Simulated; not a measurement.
Theory: DFT PBE, scalar-relativistic, plane waves, PAW. Settings: cutoff 420 eV, Γ-centred meshes spaced at most about 0.3 Å⁻¹ (2π included), Gaussian smearing. No spin polarisation.

Energies over the elements count from the elements' standard structures at the same level, with no fitted energy shifts.

All energies are static (0 K, no zero-point motion). Only the structures computed here compete, so a lower one can exist. Spin–orbit coupling, which can matter for Pb and Te, is left out. Kohn–Sham gaps at this level usually fall short of measured ones. The missing spin–orbit coupling can work the other way here. The reference forms of Se and Te are held partly by dispersion forces, which this level lacks.

A search for Te3Pb4Se gave 4 distinct relaxed structures. Coordination counts Se or Te atoms around Pb (for each partner element, those within 1.25 times its shortest distance or 1.15 times the sum of covalent radii, where it is the nearest in units of that sum or under 1.3). Cells relaxed within their symmetry can be saddle points.

**Question.** What is the best candidate for Te3Pb4Se?

**Answer.** The one with Te and Se ordered on rock salt sites, space group Fmm2 (No. 42), reached from: a relaxed cell, shaken at random and relaxed again. It has a = 9.197 Å, b = 12.961 Å, c = 9.287 Å, 34.6 Å³/atom, a gap of 0.63 eV on the mesh. Te on a site of symmetry 2 is surrounded by 6 Pb at 3.22–3.32 Å; around Te on a site of symmetry mm2 lie 6 Pb at 3.23–3.34 Å; around Pb on its first site lie 1 Se at 2.96 Å, 4 Te at 3.23–3.33 Å and 1 Se at 3.57 Å; Se has 2 Pb at 2.96 Å, 2 Pb at 3.14 Å and 2 Pb at 3.57 Å; 1 more site not described. Its energy over the elements is −0.434 eV/atom. Whether it is stable depends on the other phases of the system, which aren't compared here. An observed structure of this formula, if there is one, may be missing.

```xyz
8
Lattice="0.0000 6.4803 4.6436 4.5983 0.0000 4.6436 4.5983 6.4803 0.0000" Properties=species:S:1:pos:R:3 pbc="T T T"
Te    2.2992    3.2401    2.2506
Te    6.8975    9.7204    6.8942
Te    4.5983    6.4803    9.2318
Pb    2.4383    6.4803    2.4774
Pb    4.5983    9.6204    4.6455
Pb    6.7584    6.4803    2.4774
Pb    4.5983    3.3402    4.6455
Se    4.5983    6.4803    4.5069
```

**Question.** How much higher is the P4/mmm structure with 34.2 Å³/atom and coordination Pb 6 (reached from: Te and Se ordered on rock salt sites)?

**Answer.** 4 meV/atom. Its gap on the mesh is 0.44 eV.

**Question.** How much higher is the I4/mmm structure with 34.2 Å³/atom and coordination Pb 6 (reached from: Te and Se ordered on rock salt sites)?

**Answer.** 4 meV/atom. Its gap on the mesh is 0.44 eV.
